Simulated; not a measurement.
## 7 guesses for Ta2H3 and where they end

The calculation used an electronic-structure code, DFT PBE, scalar-relativistic, plane waves, PAW. All cells share a 420 eV cutoff and Γ-centred k meshes spaced at most about 0.3 Å⁻¹ (about 0.25 or finer for metals, 2π included). No spin polarisation in the final relaxations.

Each guess was relaxed in cell and atoms at zero pressure, within the symmetry of its start. Temperature and zero-point effects are left out. Coordination counts H atoms around Ta (those within 1.25 times the shortest such distance or 1.15 times the sum of covalent radii, 1.27 where that leaves under three; a plus sign parts nearer from farther groups; a slash parts the counts of unlike sites).

| guess | made from | start group | V start (Å³/atom) | end group | V end (Å³/atom) | coordination at the end | gap on mesh (eV) | E over the lowest end (meV/atom) |
| --- | --- | --- | --- | --- | --- | --- | --- | --- |
| 1 | random cell | Cmmm | 13.8 | P4/mmm | 10.1 | Ta 2/8 | 0 | 978 |
| 2 | Pr2O3 type | P-3m1 | 10.4 | P-3m1 (La2O3 (A sesquioxide)) | 8.7 | Ta 7 | 0 | 1 |
| 3 | In2Se3 type | C2/m | 11.3 | C2/m | 8.7 | Ta 7 | 0 | 0 |
| 4 | Ni3S2 type | R32 | 9.6 | R32 | 8.8 | Ta 6 | 0 | 61 |
| 5 | P2Rh3 type | P-4m2 | 9.8 | P-4m2 | 8.6 | Ta 7 | 0 | 61 |
| 6 | random cell | P6/mmm | 13.8 | ? | ? | ? | ? | ? |
| 7 | random cell | Pm-3m | 12.7 | Pm-3m | 9.1 | Ta 6/12 | 0 | 404 |

Guess 6 as it starts:

```xyz
5
Lattice="3.5856 0.0000 0.0000 -1.7928 3.1052 0.0000 0.0000 0.0000 6.1972" Properties=species:S:1:pos:R:3 pbc="T T T"
Ta    0.0000    0.0000    1.7081
Ta    0.0000    0.0000    4.4891
H     0.0000    0.0000    3.0986
H     0.0000    2.0701    0.0000
H     1.7928    1.0351    0.0000
```

Q: Fill in the missing row: what does this guess relax into, and where does it rank?

A: It ends in space group P6/mmm (No. 191), with a = 2.943 Å, c = 6.622 Å, 9.9 Å³/atom and no gap. It lies 0.72 eV/atom over the lowest end, above guess 7 and below guess 1. Counting H atoms around Ta, this end has Ta 1+6 and the lowest (guess 3) has Ta 7.

```cif
data_structure
_symmetry_space_group_name_H-M 'P 1'
_symmetry_Int_Tables_number 1
_cell_length_a 2.9429
_cell_length_b 2.9429
_cell_length_c 6.6221
_cell_angle_alpha 90.000
_cell_angle_beta 90.000
_cell_angle_gamma 120.000
_cell_volume 49.67
loop_
_atom_site_label
_atom_site_type_symbol
_atom_site_fract_x
_atom_site_fract_y
_atom_site_fract_z
_atom_site_occupancy
Ta1 Ta 0.00000 0.00000 0.23045 1
Ta2 Ta 0.00000 0.00000 0.76955 1
H1 H 0.00000 0.00000 0.50000 1
H2 H 0.33333 0.66667 0.00000 1
H3 H 0.66667 0.33333 0.00000 1
```

Formation energies are uncorrected and refer to the elements' standard structures at the same level (H₂ as a molecule).

Q: Is the lowest end bound against the elements?

A: Yes: its formation energy is −0.09 eV/atom. A negative formation energy is needed for stability but isn't enough: competing phases decide.

For metals, differences of a few meV/atom aren't resolved. These runs have no spin–orbit coupling, which can matter for Ta. A magnetic state wasn't ruled out in cells without spin, among them C2/m, P-3m1, R32, P-4m2, Pm-3m and others. With hydrogen, zero-point motion can shift formation energies by some tens of meV/atom. With atoms moved at random, C2/m came back. Other cells relaxed within their symmetry can be saddle points. A lower structure may well exist outside this small set. Some candidate types were left out of the draw beforehand, so a known form may be missing.

Cost: 7 of the runs behind this (PBE cell relaxation; inputs of 5 atoms) needed 11 s to 2.5 min of wall time each (median 49 s), on one thread of Arm Neoverse V1. Launch command: `dft run input.yaml --threads 1 --pin off --max-ram 2560MiB --backend cpu --events-out ev --progress --plain --runs-dir out`. The hosts were shared, and the program was a development build.
